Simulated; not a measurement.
All numbers below come from DFT PBE, scalar-relativistic, plane waves, PAW. Several structures of Ni3N2 from a search were relaxed, and the powder pattern of one of them was computed from 10° to 70° in 2θ (λ = 1.5406 Å).

Cu Kα1 powder pattern (kinematic, no thermal factors).
```json
{"2θ (°)": "20.30", "relative intensity": "100"}
{"2θ (°)": "34.43", "relative intensity": "37"}
{"2θ (°)": "35.54", "relative intensity": "5"}
{"2θ (°)": "40.30", "relative intensity": "14"}
{"2θ (°)": "41.27", "relative intensity": "79"}
{"2θ (°)": "50.32", "relative intensity": "20"}
{"2θ (°)": "54.80", "relative intensity": "83"}
{"2θ (°)": "55.58", "relative intensity": "11"}
{"2θ (°)": "63.82", "relative intensity": "1"}
{"2θ (°)": "67.04", "relative intensity": "6"}
```

Task: Which structure gives it?
A.

Space group P6/mmm (No. 191). a = 5.048 Å, b = 5.048 Å, c = 2.603 Å, α = 90.00°, β = 90.00°, γ = 120.00°
```
atom  site  symmetry       x       y       z
  Ni    3g       mmm  0.5000  0.0000  0.5000
   N    2c      -6m2  0.3333  0.6667  0.0000
```

B.

Space group P4/mmm (No. 123). a = 3.903 Å, b = 3.903 Å, c = 3.508 Å, α = 90.00°, β = 90.00°, γ = 90.00°
| atom | site | symmetry | x | y | z |
| --- | --- | --- | --- | --- | --- |
| Ni | 2e | mmm. | 0.0000 | 0.5000 | 0.5000 |
| Ni | 1c | 4/mmm | 0.5000 | 0.5000 | 0.0000 |
| N | 2f | mmm. | 0.0000 | 0.5000 | 0.0000 |

C.

Space group P6_3/mmc (No. 194). a = 2.744 Å, b = 2.744 Å, c = 14.109 Å, α = 90.00°, β = 90.00°, γ = 120.00°
```json
{"atom": "Ni", "site": "4f", "symmetry": "3m.", "x": "0.3333", "y": "0.6667", "z": "0.9251"}
{"atom": "Ni", "site": "2d", "symmetry": "-6m2", "x": "0.3333", "y": "0.6667", "z": "0.7500"}
{"atom": "N", "site": "4f", "symmetry": "3m.", "x": "0.3333", "y": "0.6667", "z": "0.1512"}
```

D.

Space group R32:H (No. 155). a = 4.784 Å, b = 4.784 Å, c = 7.267 Å, α = 90.00°, β = 90.00°, γ = 120.00°
| atom | site | symmetry | x | y | z |
| --- | --- | --- | --- | --- | --- |
| Ni | 9e | .2 | 0.0341 | 0.6667 | 0.1667 |
| N | 6c | 3. | 0.3333 | 0.6667 | 0.9687 |

Result: A. Its strongest line, at 2θ = 20.30°, has d = λ/(2 sin θ) = 4.372 Å and is the (1 0 0) reflection of the conventional P6/mmm cell with a = 5.048 Å, c = 2.603 Å. The others have their strongest lines at 37.6° (R32); 41.6° (P4/mmm); 50.1° (P6_3/mmc). In energy it is the lowest of those shown.

These are computed cells and needn't be stable.

Run times: 4 of the runs behind this (PBE cell relaxation; inputs of 5 to 10 atoms) took 43 s to 9.3 min of wall time each, on one thread of Intel Xeon at 2.5 GHz (Skylake/Cascade Lake). Launch command: `dft run input.yaml --threads 1 --pin off --max-ram 2560MiB --backend cpu --events-out ev --progress --plain --runs-dir out`. The hosts were shared, and the program was a development build.
